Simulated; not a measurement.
A crystal relaxed with r2SCAN in a plane-wave code has space group Pmn2_1 (No. 31) and a = 3.017 Å, b = 6.047 Å, c = 4.155 Å.

| atom | site | x | y | z |
| --- | --- | --- | --- | --- |
| N | 2a | 0.0000 | 0.4041 | 0.9833 |
| Xx | 2a | 0.5000 | 0.4104 | 0.2129 |
| As | 2a | 0.0000 | 0.8648 | 0.0024 |
| Xx | 2a | 0.5000 | 0.8238 | 0.3014 |

r2SCAN gives an indirect gap of 0.38 eV, from Y to Γ; the least direct gap is 0.53 eV at Γ. The HSE06 gap is indirect, 0.87 eV (Y to Γ), below the direct gap of 1.03 eV at Γ. PBE gives an indirect gap of 0.16 eV, from Y to Γ; the least direct gap is 0.29 eV at Γ. Meshes: r2SCAN 8×4×6, HSE06 6×4×4, PBE 8×4×6.

**Question.** Which element is Xx?
A. In
B. Tl
C. Al
D. B

**Answer.** D. Xx is B: an ordered 8-atom cell of B2AsN on the zincblende lattice (Pmn2_1). N has 4 B at 1.57–1.79 Å; B has 3 N at 1.59–1.79 Å and 1 As at 2.05 Å; As has 4 B at 1.97–2.06 Å; B has 1 N at 1.57 Å and 3 As at 1.97–2.06 Å.

Values at 0 K without nuclear motion; spin polarisation is off, and the phase may be a hypothetical one.

Spin-orbit coupling is left out.

The meshes of the hybrids are coarse, so their gaps aren't converged to the digits shown.

Run times: 6 timed runs behind this (inputs of 8 atoms) needed 7.8 s to 1.8 min of wall time each (median 36 s), on 4 threads of Arm Neoverse V1. For example: PBE band structure, 7.8 s; HSE06 single point, 1.7 min. The times give a sense of scale, and aren't a controlled comparison. The hosts were shared, so the times are rough. The program was a development build.
